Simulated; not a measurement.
## Structure search for Si3B5

All numbers below come from an electronic-structure code, DFT PBE, scalar-relativistic, plane waves, PAW. Settings: cutoff 420 eV, Γ-centred meshes spaced at most about 0.3 Å⁻¹, and about 0.25 Å⁻¹ or finer for metals (2π included), Gaussian smearing. No spin polarisation.

The zero of energy is the elements' standard structures at the same level; no fitted shifts are applied.

These are static total energies at zero pressure. Larger cells and other orderings weren't all tried, so the list isn't exhaustive. The k mesh leaves some 4 meV/atom of noise in the energy of each metallic cell.

Invented guesses were relaxed alike, and ends that match in structure were merged. ΔE counts from the first row. Coordination counts B atoms around Si (those within 1.25 times the shortest such distance or 1.15 times the sum of covalent radii, 1.27 where that leaves under three; a plus sign parts nearer from farther groups; the shortest distance is added where it exceeds 1.18 times the sum of covalent radii; a slash parts the counts of unlike sites). The ends were matched against large subsets of the Crystallography Open Database and the Materials Project, so a missing match doesn't prove that a structure is unreported.

```tsv
#	reached from	type and space group	atoms	Å³/atom	coordination	ΔE (meV/atom)	gap on mesh (eV)	in databases
1	a relaxed cell, shaken at random and relaxed again	C2 (No. 5)	8	10.9	Si 3+1/14 from 3.3 Å	0	0.00	no match
2	a cell proposed by chemical analogy	R3m (No. 160)	8	10.7	Si 3/3+3 from 3.3 Å	200	0.00	no match
3	a cell proposed by chemical analogy	P-43m (No. 215)	8	11.6	Si 4	210	0.00	no match
4	a cell proposed by chemical analogy	P-4m2 (No. 115)	8	11.5	Si 2/12+2 from 3.7 Å	275	0.00	no match
5	Ce3Pd5 type (P-62m)	P-62m (No. 189)	8	8.9	Si 10	284	0.00	no match
6	random cell	P4mm (No. 99)	8	10.2	Si 4	328	0.00	no match
```

The lowest: Space group C2 (No. 5), monoclinic, a = 4.326 Å, b = 5.183 Å, c = 8.024 Å, β = 104.7°. Si on a site of symmetry 2 has 4 Si at 2.33–2.38 Å; Si on a site of symmetry 1 is surrounded by 2 B at 2.01–2.11 Å, 1 B at 2.25 Å, 2 Si at 2.33–2.38 Å and 1 B at 2.51 Å; B on a site of symmetry 1 has 4 B at 1.73–1.96 Å and 2 Si at 2.01–2.11 Å; around B on a second site of symmetry 1 lie 6 B at 1.72–1.96 Å and 1 Si at 2.25 Å; B on a site of symmetry 2 is surrounded by 2 B at 1.73 Å, 4 B at 1.86–1.87 Å and 2 Si at 2.51 Å. Its energy over the elements is +0.29 eV/atom. The separate elements lie lower, so it is unstable against them. An observed structure of this formula, if there is one, may be missing.

```cif
data_structure
_symmetry_space_group_name_H-M 'C2'
_symmetry_Int_Tables_number 5
_cell_length_a 4.3256
_cell_length_b 5.1831
_cell_length_c 8.0238
_cell_angle_alpha 90.000
_cell_angle_beta 104.681
_cell_angle_gamma 90.000
_cell_volume 174.02
loop_
_atom_site_label
_atom_site_type_symbol
_atom_site_symmetry_multiplicity
_atom_site_Wyckoff_symbol
_atom_site_fract_x
_atom_site_fract_y
_atom_site_fract_z
_atom_site_occupancy
Si1 Si 2 b 0.50000 0.00317 0.50000 1
Si2 Si 4 c 0.35739 0.73883 0.71096 1
B1 B 4 c 0.76655 0.04373 0.14513 1
B2 B 4 c 0.61630 0.20517 0.92727 1
B3 B 2 a 0.50000 0.52223 0.00000 1
```

The second: Space group R3m (No. 160), trigonal, a = 3.093 Å, c = 31.120 Å. Si on its first site is surrounded by 3 B at 1.98 Å and 1 Si at 2.37 Å; around Si on its second site lie 1 Si at 2.37 Å and 3 Si at 2.56 Å; around Si on its third site lie 3 B at 2.03 Å and 3 Si at 2.56 Å; B on its first site is surrounded by 1 B at 1.70 Å and 3 Si at 2.03 Å; 4 more sites not described. Counting B atoms around Si, the first has Si 3+1/14 from 3.3 Å and the second has Si 3/3+3 from 3.3 Å. The first holds Si–Si nets (shortest 2.33 Å) and B–B nets (shortest 1.72 Å); the second holds Si–Si pairs (shortest 2.37 Å) and B–B nets (shortest 1.67 Å). Cells relaxed within their symmetry can be saddle points.

```
Si B
1.0
     1.54627    0.89274   10.37345
    -1.54627    0.89274   10.37345
     0.00000   -1.78547   10.37345
Si B
3 5
Direct
  0.98284 0.98284 0.98284
  0.05907 0.05907 0.05907
  0.78471 0.78471 0.78471
  0.48252 0.48252 0.48252
  0.53702 0.53702 0.53702
  0.23509 0.23509 0.23509
  0.28870 0.28870 0.28870
  0.88006 0.88006 0.88006
```

Some types were kept out of the candidates beforehand, so the set may lack a known form.
